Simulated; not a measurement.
All numbers below come from an electronic-structure code, DFT PBE, scalar-relativistic, plane waves, PAW. All cells share a 420 eV cutoff and Γ-centred k meshes spaced at most about 0.3 Å⁻¹ (about 0.25 or finer for metals, 2π included). No spin polarisation in the final relaxations.

These are static total energies at zero pressure.

Compare these two cells of TaAl2N3, each relaxed at this level.

A.

```
CELL_PARAMETERS angstrom
-1.48855 1.48855 6.45921
1.48855 -1.48855 6.45921
1.48855 1.48855 -6.45921
ATOMIC_POSITIONS crystal
Ta 0.50000 0.50000 0.00000
Al 0.82864 0.82864 0.00000
Al 0.17136 0.17136 0.00000
N 0.67402 0.67402 0.00000
N 0.32598 0.32598 0.00000
N 0.00000 0.00000 0.00000
```

B.

```
CELL_PARAMETERS angstrom
5.00747 0.00000 0.00000
-2.50373 4.33659 0.00000
0.00000 0.00000 2.74310
ATOMIC_POSITIONS crystal
Ta 0.00000 0.00000 0.00000
Al 0.33333 0.66667 0.50000
Al 0.66667 0.33333 0.50000
N 0.50000 0.00000 0.00000
N 0.50000 0.50000 0.00000
N 0.00000 0.50000 0.00000
```

**Question.** Which is lower in energy, and by how much?

**Answer.** A is lower, by 0.67 eV/atom. A has Ta and Al ordered on rock salt sites, space group I4/mmm (No. 139), 9.5 Å³/atom and no gap on its mesh; B has space group P6/mmm (No. 191), 9.9 Å³/atom and no gap. Counting N atoms around Al and Ta (those within 1.25 times the shortest such distance or 1.15 times the sum of covalent radii), A and B both have Ta 6, Al 6. The denser one is the lower, and pressure would at first widen the difference. Both come from invented guesses. A third cell relaxed alike, in P-3m1, lies 196 meV/atom below the lower of the two.

These runs have no spin–orbit coupling, which can matter for Ta. Cells relaxed within their symmetry can be saddle points.

Timing: 3 of the runs behind this (PBE cell relaxation; inputs of 6 atoms) took 37 s to 3 min of wall time each, on one thread of Arm Neoverse V2. Launch command: `dft run input.yaml --threads 1 --pin off --max-ram 2560MiB --backend cpu --events-out ev --progress --plain --runs-dir out`. The hosts were shared, and the program was a development build.
